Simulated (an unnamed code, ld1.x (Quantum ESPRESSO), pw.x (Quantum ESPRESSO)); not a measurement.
**boron: does the ultrasoft potential hold in the solid?**

ld1.x (Quantum ESPRESSO) 7.5 input, shortened:

```
&input
   title='B', zed=5., rel=1, dft='PBE', iswitch=3,
   config='[He] 2s2 2p0 3d-2'
 /
 &inputp
   pseudotype=3, tm=.true., lloc=-1, rcloc=0.95,
   nlcc=.false.,
   which_augfun='PSQ', rmatch_augfun_nc=.true.
 /
6
2S  1  0   2.00   0.00  1.10  1.25  0.0
2S  1  0   0.00   1.60  1.10  1.25  0.0
2P  2  1   0.00   0.00  2.45  2.60  0.0
2P  2  1   0.00  -0.15  2.45  2.60  0.0
3D  3  2  -2.00  -0.15  1.95  2.75  0.0
3D  3  2  -2.00   1.05  1.95  2.75  0.0
 &test
   configts(1)='2s2 2p0'
 /
```

Atomic tests: cutoffs needed: 18 Ry and 25 Ry (the cutoffs (Ry, on a coarse ladder) from which the occupation-weighted sum of valence levels, in a spherical-Bessel basis at the reference potential, stays within 10 and 1 mRy of its value at 400 Ry); ghost test: no extra level below or beside the all-electron valence levels (s, p, d, f tested) (spherical-Bessel basis up to 400 Ry, 20 bohr box); largest excitation error: +262 meV (all-electron minus pseudo) for 2s0 2p3, out of 7 test configurations.

Crystal test: fcc B in pw.x 7.5, no spin, 18³ k-points, Fermi–Dirac smearing 0.01 Ry, cutoffs 40/400 Ry. The reference is all-electron LAPW (unnamed code) with the same functional, mesh and smearing; V0 and B0 come from Birch–Murnaghan fits to the pressures at five volumes. Errors are pseudo minus all-electron; Δ is the rms difference of the E(V) curves that follow from these fits, minima aligned, over ±6 % about the mean V0. Mesh and smearing are coarse, so the numbers serve the comparison and aren't converged zero-temperature values; the lattice is a test structure that the element need not adopt.

```
V (Å³/atom)  P all-electron (GPa)  P pseudo (GPa)
      5.603                 14.83           44.52
      5.751                  6.76           26.95
      5.898                 -0.40           11.37
      6.045                 -6.74           -2.38
      6.193                -12.37          -14.39
```

All-electron: a0 = 2.867 Å (V0 = 5.89 Å³/atom), B0 = 270.8 GPa.

Pseudopotential: mean pressure error (GPa): +12.80; a0 (Å): 2.888; a0 error (%): +0.73; B0 error (%): +98.2; Δ (meV/atom): 15.5. The largest radius (2.75 bohr) exceeds half the bond length (1.92 bohr), so the spheres overlap, which is one possible source of error among others. This is a poor potential for the solid.

Task: At the middle volume, how do free energy and pressure move when the wave cutoff is lowered (ecutrho held at 400 Ry)?

Result:

```tsv
cutoff (Ry)	shift of F (meV/atom)	shift of P (GPa)
18	+187.0	+4.22
24	+53.0	-4.38
32	+2.0	+0.03
```

The 8 pw.x runs together took about 36 s on one core of a shared server CPU.
